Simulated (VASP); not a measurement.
# KF: relaxation under a pulling force, by pulling force on each of the two atoms

KF, molecule in box, 2 atoms in the cell. PBE; PAW potentials F, K_sv (PBE set).

| Pulling force on each of the two atoms (eV/A) | Distance of the two atoms at the start (A) | Distance after relaxation (A) |
|---|---|---|
| 0 | 2.188 | 2.188 |
| 0.3 | 2.188 | 2.230 |
| 0.6 | 2.188 | 2.284 |
| 1 | 2.188 | 2.386 |

## Input of the first row

INCAR:
```
SYSTEM = KF
PREC = Accurate
ENCUT = 520
EDIFF = 1E-6
ISMEAR = 0
SIGMA = 0.01
LREAL = .FALSE.
LASPH = .TRUE.
ALGO = Normal
NELM = 100
ISIF = 2
LWAVE = .FALSE.
LCHARG = .FALSE.
IBRION = 2
NSW = 60
EDIFFG = -0.02
ISYM = 0
```

KPOINTS:
```
k-points
0
Gamma
  1 1 1
```

POSCAR:
```
KF
1.0
   11.0000000000      0.0000000000      0.0000000000
    0.0000000000     10.0000000000      0.0000000000
    0.0000000000      0.0000000000     10.0000000000
F K
1 1
Direct
    0.5858500000      0.4688700000      0.5502350000
    0.4165136400      0.5353300000      0.4565650000
```

Commands:
```
cat potpaw_PBE.64/F/POTCAR potpaw_PBE.64/K_sv/POTCAR > POTCAR
mpirun -np 1 vasp_gam > vasp.out
```

Changes of the last row against the first:
```
+ EFOR = 0.85120 -0.30370 0.42804 -0.85120 0.30370 -0.42804
```

VASP 6.6.1 took 64 s on 1 core (Intel Xeon Platinum 8488C (Sapphire Rapids)), a shared host.
